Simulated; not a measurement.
The calculation used DFT PBE, scalar-relativistic, plane waves, PAW. Settings: cutoff 420 eV, Γ-centred meshes spaced at most about 0.3 Å⁻¹, and about 0.25 Å⁻¹ or finer for metals (2π included), Gaussian smearing. No spin polarisation.

All energies are static (0 K, no zero-point motion).

Two forms of Lu₅F were relaxed alike.

1.

```
CELL_PARAMETERS angstrom
5.67863 0.00000 0.00000
-2.83931 4.91784 0.00000
0.00000 0.00000 6.00498
ATOMIC_POSITIONS crystal
Lu 0.33333 0.66667 0.75965
Lu 0.33333 0.66667 0.24035
Lu 0.66667 0.33333 0.24035
Lu 0.66667 0.33333 0.75965
Lu 0.00000 0.00000 0.00000
F 0.00000 0.00000 0.50000
```

2.

```
CELL_PARAMETERS angstrom
-3.91788 3.91788 2.97681
3.91788 -3.91788 2.97681
3.91788 3.91788 -2.97681
ATOMIC_POSITIONS crystal
Lu 0.21360 0.21360 0.42720
Lu 0.78640 0.78640 0.57280
Lu 0.21360 0.78640 0.00000
Lu 0.78640 0.21360 0.00000
Lu 0.50000 0.50000 0.00000
F 0.00000 0.00000 0.00000
```

Task: Which would you expect to be lower, and how large is the difference?

Result: Cell 2 is lower, by 101 meV/atom. Cell 1 has space group P6/mmm (No. 191), 27.9 Å³/atom and no gap on its mesh; cell 2 has space group I4/mmm (No. 139), 30.5 Å³/atom and no gap. Counting Lu atoms around F (those within 1.25 times the shortest such distance or 1.15 times the sum of covalent radii, 1.27 where that leaves under three; a plus sign parts nearer from farther groups; the shortest distance is added where it exceeds 1.18 times the sum of covalent radii), cell 1 has F 2+12 from 3.0 Å and cell 2 has F 4. The lower one is the more open, so pressure narrows the difference. In cell 1, Lu on a site of symmetry 3m has 1 Lu at 2.89 Å, 4 Lu at 3.12–3.28 Å, 3 Lu at 3.58 Å and 3 F at 3.63 Å; Lu on a site of symmetry 6/mmm is surrounded by 2 F at 3.00 Å and 12 Lu at 3.58 Å; F has 2 Lu at 3.00 Å and 12 Lu at 3.63 Å. In cell 2, Lu on a site of symmetry m2m has 1 F at 2.37 Å, 5 Lu at 3.08–3.35 Å and 2 Lu at 3.80 Å; Lu on a site of symmetry 4/mmm has 2 F at 2.98 Å, 4 Lu at 3.17 Å and 8 Lu at 3.80 Å; F has 4 Lu at 2.37 Å and 2 Lu at 2.98 Å. Both come from invented guesses. The lowest form computed isn't among them: it has space group P-62m (No. 189), 26.5 Å³/atom and lies 109 meV/atom below the best shown.

Cells relaxed within their symmetry can be saddle points. Some types were kept out of the candidates beforehand, so the set may lack a known form.
